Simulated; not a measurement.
Method: PBEsol, scalar-relativistic; no spin polarisation; PAW, 420 eV, 8×8×6 k-mesh, Gaussian smearing of 0.05 eV; PAW files: the program's generated set soft_2.

A crystal of composition XN, relaxed at this level of theory, gives this pattern between 10° and 80°.

Cu Kα1 powder pattern (kinematic, no thermal factors).
```
2θ (°)  relative intensity
 15.04                  23
 26.41                 100
 30.34                   8
 30.71                  35
 34.36                   6
 37.54                  25
 43.71                  18
 43.98                  17
 46.22                   5
 46.74                   5
 51.56                   3
 52.03                  33
 54.37                   7
 56.52                  15
 59.17                  14
 63.95                   6
 65.71                   8
 66.11                   2
 67.54                   9
 70.04                   2
 70.44                   7
 72.41                   3
 72.61                   7
 74.65                   2
 76.58                   3
```

Problem. Which lattice and cell does the pattern come from?

Solution. Tetragonal, space group P4/nmm (No. 129), a = 4.114 Å, b = 4.114 Å, c = 5.887 Å, α = 90.00°, β = 90.00°, γ = 90.00°. The line positions fix the lattice at most, not the space group, and lines under 1 % of the strongest aren't listed; this is the group of the computed cell.

A compound XN has these computed properties.

```json
{
 "Band gap": "zero (metallic)",
 "Density of states at the Fermi level": "0.81 states/(eV·atom)",
 "f electrons (orthogonalised atomic orbitals)": "X 0.65",
 "Formation energy from the elements (0 K, uncorrected)": "-1.39 eV/atom",
 "Bulk modulus (Birch–Murnaghan)": "45 GPa"
}
```

Sites: X on 2c, N on 2a.

Problem. Which element is X?
A. Pa
B. Th
C. Ac
D. Ra

Solution. B. X is Th, so the compound is ThN.

This is a trial structure; measured cells of the compound in the Crystallography Open Database are in space group Fm-3m (rock salt).

The equation of state has an unusual shape (B0′ outside 2.8 to 7.5), so B0 is less sure. Scalar-relativistic only: spin–orbit splittings of the heavy atoms' levels are missing.

Wall-clock times with 4 atoms in the input, where recorded: PBEsol single point, 12 s; PBEsol fixed-volume relaxation (4 runs), 15 to 19 s each. They ran on 4 threads of Arm Neoverse V1. Launch command: `dft run input.yaml --threads 4 --pin off --max-ram 4096MiB --backend cpu --events-out ev --progress --plain --runs-dir out`. The times give a sense of scale, and aren't a controlled comparison. The hosts were shared, and the program was a development build.
